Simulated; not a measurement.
**Thickness series of a Cu/C/Cu junction**

How fast does the current through Cu/C/Cu fall with each added layer? Both electrodes are Cu fcc(111); the barrier is C diamond(111) (whole bilayers). In the first transport cell, after relaxation, the nearest pair of electrode and barrier is Cu–C at 2.05 Å, along the normal, at the lower face and Cu–C at 2.05 Å, along the normal, at the upper one. All share a net of side 2.524 Å, which strains the lower electrode by -1.7 % and the barrier by +0.0 %, against typed lattice constants near PBE's. The first steps treat the bulk electrodes alone.

Main program and level: unnamed code; PBE DFT, plane waves, PAW files, in the first sound run; inputs show where later runs differ.

This is a report of a sequence of runs, with most program output left out.

## 1. The starting structure

The structure is trigonal, space group R-3m (No. 166). The conventional cell has a = 2.524 Å, b = 2.524 Å, c = 6.361 Å, α = 90.00°, β = 90.00°, γ = 120.00°. Cu has 12 Cu at 2.52 to 2.57 Å nearest.

## 2. The strained electrode

The electrode is held to the junction's net and relaxed along the normal; its spacing is used for the ideal lead layers.

input.yaml

```yaml
crystal:
  lattice:
    - [2.524, 0.0, 0.0]
    - [-1.262, 2.1858481192, 0.0]
    - [0.0, 0.0, 6.360727056]
  atoms:
    - { symbol: Cu, position: [0.0, 0.0, 0.0] }
    - { symbol: Cu, position: [0.3333333333, 0.6666666667, 0.3333333333] }
    - { symbol: Cu, position: [0.6666666667, 0.3333333333, 0.6666666667] }
kpoints:
  mp_grid: { grid: [18, 18, 5] }
scf:
  occupations: { method: fermi_dirac, width: 0.1 }
  max_iter: 150
hamiltonian:
  xc: pbe
relax:
  f_tol: 0.01
  max_steps: 40
  cell: { fix: [a, b, angles] }
```

Command:

```sh
dft run input.yaml --threads 4 --pin off --max-ram 12288MiB --backend cpu --events-out ev --progress --plain --runs-dir out
```

Wall time 5.2 s (4 threads of Intel Xeon Platinum 8488C (Sapphire Rapids), shared host); peak memory 0.53 GiB; 16 s of CPU time.

Little changed from the start: no atom moved by 0.005 Å and no cell edge by 0.1 %.

This step gave:

```
free energy  : -19875.5190 eV
Fermi energy : 17.00 eV
pressure     : 3.459 GPa
```

## 3. Relaxation

System of this step: Cu/C/Cu. The cell holds 16 atoms: 8 Cu and 8 C. Cell: a = 2.524 Å, b = 2.524 Å, c = 39.681 Å, α = 90.0°, β = 90.0°, γ = 120.0°. Vacuum lies along c.

The starting distances are typed guesses, too rough for a quantity that is exponential in distance. A short slab in vacuum serves: only the barrier and the layers next to it are taken over, and later cells can add or drop layers in the barrier's middle. The dipole correction removes the field that unlike faces would set up across the vacuum.

input.yaml

```yaml
crystal:
  lattice:
    - [2.524, 0.0, 0.0]
    - [-1.262, 2.1858481192, 0.0]
    - [0.0, 0.0, 39.6808501416]
  atoms:
    - { symbol: Cu, position: [0.0, 0.0, 0.2016085838] }
    - { symbol: Cu, position: [0.33333333, 0.66666667, 0.255040966] }
    - { symbol: Cu, position: [0.66666667, 0.33333333, 0.3084733482] }
    - { symbol: Cu, position: [0.0, 0.0, 0.3619057305] }
    - { symbol: C, position: [0.0, 0.0, 0.4155840159] }
    - { symbol: C, position: [0.33333333, 0.66666667, 0.4285710904] }
    - { symbol: C, position: [0.33333333, 0.66666667, 0.4675323138] }
    - { symbol: C, position: [0.66666667, 0.33333333, 0.4805193883] }
    - { symbol: C, position: [0.66666667, 0.33333333, 0.5194806117] }
    - { symbol: C, position: [0.0, 0.0, 0.5324676862] }
    - { symbol: C, position: [0.0, 0.0, 0.5714289096] }
    - { symbol: C, position: [0.33333333, 0.66666667, 0.5844159841] }
    - { symbol: Cu, position: [0.33333333, 0.66666667, 0.6380942695] }
    - { symbol: Cu, position: [0.66666667, 0.33333333, 0.6915266518] }
    - { symbol: Cu, position: [0.0, 0.0, 0.744959034] }
    - { symbol: Cu, position: [0.33333333, 0.66666667, 0.7983914162] }
kpoints:
  mp_grid: { grid: [12, 12, 1] }
scf:
  occupations: { method: fermi_dirac, width: 0.1 }
  max_iter: 150
hamiltonian:
  xc: pbe
efield:
  axis: 3
  dipole_correction: true
relax:
  f_tol: 0.04
  max_steps: 60
output:
  forces: true
```

The job ended after 32 s (4 threads; peak memory 1 GiB; 2.1 min of CPU time).

Step by step:

| step | energy less that of the first step (eV) | largest force component (eV/Å) |
| --- | --- | --- |
| 1 | 0.0000 | 2.1636 |
| 2 | -0.1759 | 0.7916 |
| 3 | -0.2088 | 0.2864 |
| 4 | -0.2128 | 0.0723 |
| 5 | -0.2132 | 0.0089 |

Forces are held to the 6 operations that the run works with; a distortion that breaks them can't arise in this run.

The atoms that moved most (Å):

| atom | dx | dy | dz | length |
| --- | --- | --- | --- | --- |
| Cu1 | 0.000 | 0.000 | 0.142 | 0.142 |
| Cu16 | 0.000 | 0.000 | -0.142 | 0.142 |
| Cu2 | 0.000 | 0.000 | 0.121 | 0.121 |
| Cu15 | 0.000 | 0.000 | -0.121 | 0.121 |
| Cu14 | 0.000 | 0.000 | -0.107 | 0.107 |
| Cu3 | 0.000 | 0.000 | 0.107 | 0.107 |
| Cu4 | 0.000 | 0.000 | 0.104 | 0.104 |
| Cu13 | 0.000 | 0.000 | -0.104 | 0.104 |

Numbers from this step:

```yaml
free_energy: -55004.4534 eV
fermi_energy: 8.201 eV
work_function_upper_face: 4.902 eV
work_function_lower_face: 4.902 eV
dipole_moment: -1.51e-6 e·Å
dipole_field: -1.25e-6 V/Å
```

The largest force component on a free atom ends at 0.0089 eV/Å. The work functions of the outer faces are 4.90 and 4.90 eV.

## 4. Transmission over a wide range of energy

This step: PBE DFT, plane waves, PAW files; ballistic transmission by layer matching between semi-infinite leads.

System of this step: Cu/C/Cu. The cell holds 24 atoms: 16 Cu and 8 C. Cell: a = 2.524 Å, b = 2.524 Å, c = 54.425 Å, α = 90.0°, β = 90.0°, γ = 120.0°. Regions: left electrode, 8 atoms (8 Cu); barrier, 8 atoms (8 C); right electrode, 8 atoms (8 Cu). Vacuum lies along c.

The relaxed core is set between ideal electrode layers (this cell holds 8 atomic planes between the electrodes; where that differs from the relaxed slab, whole periods were copied in or cut out without a new relaxation), which the solver continues as semi-infinite leads. A wide energy window on a coarse mesh (18×18) shows where the Fermi level lies against the barrier's bands; the projected density of states shows how far the metals' states reach in.

input.yaml

```yaml
crystal:
  lattice:
    - [2.524, 0.0, 0.0]
    - [-1.262, 2.1858481192, 0.0]
    - [0.0, 0.0, 54.4249535467]
  atoms:
    - { symbol: Cu, position: [0.66666667, 0.33333333, 0.1286174731] }
    - { symbol: Cu, position: [0.0, 0.0, 0.1675696654] }
    - { symbol: Cu, position: [0.33333333, 0.66666667, 0.2065218578] }
    - { symbol: Cu, position: [0.66666667, 0.33333333, 0.2454740501] }
    - { symbol: Cu, position: [0.0, 0.0, 0.2844262424] }
    - { symbol: Cu, position: [0.33333333, 0.66666667, 0.3233784347] }
    - { symbol: Cu, position: [0.66666667, 0.33333333, 0.362330627] }
    - { symbol: Cu, position: [0.0, 0.0, 0.4012293102] }
    - { symbol: C, position: [0.0, 0.0, 0.4389025134] }
    - { symbol: C, position: [0.33333333, 0.66666667, 0.4470600362] }
    - { symbol: C, position: [0.33333333, 0.66666667, 0.4764594417] }
    - { symbol: C, position: [0.66666667, 0.33333333, 0.4855899833] }
    - { symbol: C, position: [0.66666667, 0.33333333, 0.5144100169] }
    - { symbol: C, position: [0.0, 0.0, 0.5235405588] }
    - { symbol: C, position: [0.0, 0.0, 0.5529399635] }
    - { symbol: C, position: [0.33333333, 0.66666667, 0.5610974873] }
    - { symbol: Cu, position: [0.33333333, 0.66666667, 0.5987706903] }
    - { symbol: Cu, position: [0.66666667, 0.33333333, 0.637669373] }
    - { symbol: Cu, position: [0.0, 0.0, 0.6766215653] }
    - { symbol: Cu, position: [0.33333333, 0.66666667, 0.7155737576] }
    - { symbol: Cu, position: [0.66666667, 0.33333333, 0.7545259499] }
    - { symbol: Cu, position: [0.0, 0.0, 0.7934781422] }
    - { symbol: Cu, position: [0.33333333, 0.66666667, 0.8324303346] }
    - { symbol: Cu, position: [0.66666667, 0.33333333, 0.8713825269] }
kpoints:
  mp_grid: { grid: [12, 12, 1] }
scf:
  occupations: { method: fermi_dirac, width: 0.1 }
  max_iter: 150
hamiltonian:
  xc: pbe
output:
  transmission:
    kmesh: [18, 18]
    e_range: [-2, 3]
    de: 0.1
    leads: [[3, 4], [20, 21]]
  dos: { projected: true, e_range: [-6, 5], de: 0.05 }
  write_potential: true
  write_density: true
  volumetric_format: npy
  elf: true
```

It took 47 s on 4 threads; peak memory 2.2 GiB; 3 min of CPU time.

This step gave:

```yaml
free_energy: -108005.8180 eV
fermi_energy: 11.48 eV
level_to_which_the_leads_are_filled: 0 eV from the Fermi level
transmission_at_the_fermi_level_a_spin_zone_mean: 0.1346
channels_of_the_lower_lead: 0.7870
channels_of_the_upper_lead: 0.7870
potential_step_in_the_lower_lead: 28.7 meV
potential_step_in_the_upper_lead: 8.1 meV
```

One spin. The transmission, zone mean by energy, zero at the Fermi level:

| energy (eV) | transmission, zone mean |
| --- | --- |
| -2.00 | 0.551 |
| -1.80 | 0.444 |
| -1.50 | 0.276 |
| -1.30 | 0.257 |
| -1.00 | 0.258 |
| -0.80 | 0.238 |
| -0.60 | 0.252 |
| -0.30 | 0.182 |
| -0.10 | 0.162 |
| 0.00 | 0.135 |
| 0.10 | 0.116 |
| 0.40 | 0.0869 |
| 0.60 | 0.0721 |
| 0.90 | 0.0181 |
| 1.10 | 0.00962 |
| 1.30 | 0.00574 |
| 1.60 | 0.00239 |
| 1.80 | 0.00187 |
| 2.00 | 0.00188 |
| 2.30 | 9.8e-4 |
| 2.50 | 9.1e-4 |
| 2.80 | 9.1e-4 |
| 3.00 | 8.4e-4 |

One spin. Open channels, zone mean against energy, zero at the Fermi level:

| energy (eV) | lower lead | upper lead |
| --- | --- | --- |
| -2.00 | 1.61 | 1.61 |
| -1.80 | 1.70 | 1.63 |
| -1.70 | 1.89 | 1.80 |
| -1.50 | 0.818 | 0.929 |
| -1.30 | 0.537 | 0.537 |
| -1.10 | 0.574 | 0.574 |
| -1.00 | 0.620 | 0.611 |
| -0.80 | 0.676 | 0.676 |
| -0.60 | 0.694 | 0.694 |
| -0.40 | 0.731 | 0.731 |
| -0.30 | 0.731 | 0.731 |
| -0.10 | 0.787 | 0.787 |
| 0.00 | 0.787 | 0.787 |
| 0.10 | 0.769 | 0.769 |
| 0.20 | 0.787 | 0.787 |
| 0.40 | 0.787 | 0.787 |
| 0.60 | 0.787 | 0.787 |
| 0.80 | 0.843 | 0.843 |
| 0.90 | 0.843 | 0.843 |
| 1.10 | 0.824 | 0.824 |
| 1.30 | 0.824 | 0.824 |
| 1.40 | 0.824 | 0.824 |
| 1.60 | 0.796 | 0.796 |
| 1.80 | 0.778 | 0.778 |
| 2.00 | 0.815 | 0.815 |
| 2.10 | 0.796 | 0.796 |
| 2.30 | 0.741 | 0.741 |
| 2.50 | 0.704 | 0.704 |
| 2.70 | 0.667 | 0.667 |
| 2.80 | 0.667 | 0.667 |
| 3.00 | 0.648 | 0.648 |

Transmission over k1 and k2. At 0.0000 eV from the Fermi level.

Ten even steps from '_' (0.000) to '@' (0.973):
```
::..______________..::______________
____________________________________
____________________________________
__________..::::..__________________
________..::==++==::..______________
________::==##@@@@##==::____________
________::++@@==__==@@++::__________
::______..==@@________@@==..______::
--..______::##==______==##::______..
::::______..==@@________@@==..______
____________::++@@==__==@@++::______
______________::==##@@@@##==::______
________________..::==++==::..______
____________________..::::..________
____________________________________
____________________________________
::______________::..______________..
--::____________::--::____________::
```
Columns: k1 (b1) from -0.5 to 0.444; rows upwards: k2 (b2) from -0.5 to 0.444.

Open channels of the lower lead over k1 and k2. At 0.0000 eV from the Fermi level.

Values, 12 rows by 16 columns, each cell a mean:
```
1.00 1.00 1.00 1.00 1.00 1.00 1.00 1.00 1.00 0.85 0.22 0.00 0.00 0.00 0.00 0.00
1.00 1.00 1.00 1.00 1.00 1.00 1.00 1.00 1.00 1.00 0.89 0.37 0.00 0.00 0.00 0.00
1.00 1.00 1.00 1.00 1.00 1.00 1.00 1.00 1.00 1.00 1.00 1.00 0.63 0.11 0.00 0.00
1.00 1.00 1.00 1.00 1.00 1.00 1.00 1.00 1.00 1.00 1.00 1.00 1.00 0.78 0.15 0.00
1.00 1.00 1.00 1.00 1.00 1.00 0.74 0.07 0.67 0.74 1.00 1.00 1.00 1.00 1.00 0.41
1.00 1.00 1.00 1.00 1.00 1.00 0.74 0.07 0.00 0.22 1.00 1.00 1.00 1.00 1.00 1.00
0.96 0.74 1.00 1.00 1.00 1.00 1.00 0.41 0.30 0.07 0.56 1.00 1.00 1.00 1.00 1.00
0.89 0.07 0.56 1.00 1.00 1.00 1.00 1.00 0.96 0.74 1.00 1.00 1.00 1.00 1.00 1.00
0.89 0.00 0.00 0.30 0.85 1.00 1.00 1.00 1.00 1.00 1.00 1.00 1.00 1.00 1.00 1.00
0.89 0.00 0.00 0.00 0.19 0.78 1.00 1.00 1.00 1.00 1.00 1.00 1.00 1.00 1.00 1.00
0.89 0.00 0.00 0.00 0.00 0.00 0.52 0.96 1.00 1.00 1.00 1.00 1.00 1.00 1.00 1.00
0.96 0.67 0.67 0.67 0.67 0.67 0.67 0.96 1.00 1.00 1.00 1.00 1.00 1.00 1.00 1.00
```
Columns: k1 (b1) from -0.5 to 0.444; rows upwards: k2 (b2) from -0.5 to 0.444.

Projected DOS an atom over height of the atomic layer and energy from the Fermi level. Layers: Cu Cu Cu Cu Cu Cu Cu Cu C2 C C C C C2 Cu Cu Cu Cu Cu Cu Cu Cu; projections on atoms miss part of the total, and the computed bands can run out at the top of the range; a column is the mean of 2 neighbouring layers, the last of those left over.

Ten even steps from '0' (0.00 states/eV) to '9' (4.61 states/eV), each cell a mean:
```
00000000000
00000000000
00000000000
00000000000
00000000000
00000000000
00000000000
00000000000
00000000000
00000000000
00000000000
00000000000
11100000111
98860006889
77770007777
87780008778
56660006665
44440004444
34440004443
12220102221
01100000110
00000000000
```
Columns: height of the atomic layer (Å) from 8.06 to 46.4 (not evenly spaced); rows upwards: energy from the Fermi level (eV) from -6 to 5.

Valence density in the ca plane at fractional y = 0.000, with atoms of Cu and C within 0.2 Å of it. It is the smooth field of the valence electrons, not physical close to the nuclei.

Ten steps, logarithmic in the rise over the least value, from '0' (0 e/Å³) to '9' (43 e/Å³), each cell a mean:
```
33210000000123322332100000000000001588510000
22210011100122211222100001000011001355200011
12210112210122100122100012100112100111100121
11111123211111100011100123200122100000000122
11211122211112100112100122100122100011000122
22210011100122211222100011100011000233100111
33210000000123322232100000000000001477410000
33210000000123333332100000000000002699510000
```
Columns run along c (16.0 Å, from fractional 0.43 to 0.73 of the cell), rows up along a (2.5 Å). Atoms in or near the plane, at fractional coordinates: C at (0.44, 0.00), C at (0.52, 0.00), C at (0.55, 0.00), Cu at (0.68, 0.00).

ELF in the ca plane at fractional y = 0.000, with atoms of Cu and C within 0.2 Å of it. It is the smooth field of the valence electrons, not physical close to the nuclei.

Values, 5 rows by 16 columns, each cell a mean:
```
0.40 0.26 0.24 0.22 0.23 0.25 0.24 0.41 0.57 0.53 0.17 0.17 0.11 0.53 0.68 0.51
0.19 0.20 0.18 0.18 0.19 0.18 0.20 0.19 0.32 0.70 0.32 0.70 0.33 0.68 0.35 0.65
0.21 0.23 0.18 0.18 0.19 0.18 0.22 0.19 0.16 0.56 0.41 0.86 0.46 0.57 0.17 0.50
0.22 0.20 0.19 0.19 0.20 0.20 0.20 0.23 0.45 0.72 0.25 0.49 0.23 0.70 0.51 0.70
0.52 0.31 0.27 0.24 0.25 0.29 0.28 0.54 0.59 0.34 0.15 0.07 0.08 0.37 0.70 0.33
```
Columns run along c (16.0 Å, from fractional 0.27 to 0.57 of the cell), rows up along a (2.5 Å). Atoms in or near the plane, at fractional coordinates: Cu at (0.28, 0.00), Cu at (0.40, 0.00), C at (0.44, 0.00), C at (0.52, 0.00), C at (0.55, 0.00).

Electrostatic potential energy in the ca plane at fractional y = 0.000, with atoms of Cu and C within 0.2 Å of it. With pseudopotentials it is smooth inside the atoms' cores, unlike the true potential.

Ten even steps from '0' (-44 eV) to '9' (13 eV), each cell a mean:
```
40016999999999999720038820289999999961047301
73248999899998899852369964689999999985478746
98789987789987789987799998889988899988899988
99999985579975589999999998889987789888999998
98899986689986689998899998889987889988999988
85469998899998899964579987799998999987789877
51027999999999999730149831389999999972158413
30016999999999999610038710179999999950036100
```
Columns run along c (16.0 Å, from fractional 0.27 to 0.57 of the cell; values clipped at the 3rd and 97th percentile), rows up along a (2.5 Å). Atoms in or near the plane, at fractional coordinates: Cu at (0.28, 0.00), Cu at (0.40, 0.00), C at (0.44, 0.00), C at (0.52, 0.00), C at (0.55, 0.00).

At the Fermi level the transmission is 0.13, as a zone mean for one spin on this coarse mesh. At the Fermi level the layers of this cell's barrier hold from 0.054 to 0.57 states an eV and atom: none is empty there, through tails of the electrodes' states or through bands of its own. In the worse lead the potential repeats within 29 meV, which the program flags as too much for a lead, so G carries that doubt.

(Part 1 of 3 ends here.)

[Logs are printed without paths, hosts, clocks, repeated set-up lines and the standing remarks that a program may print on its own settings, such as how far it seeks lower states.]

[Hosts, paths, dates, database ids (printed as entryN), source tags and the programs' standing remarks are cut or masked in the printed files.]
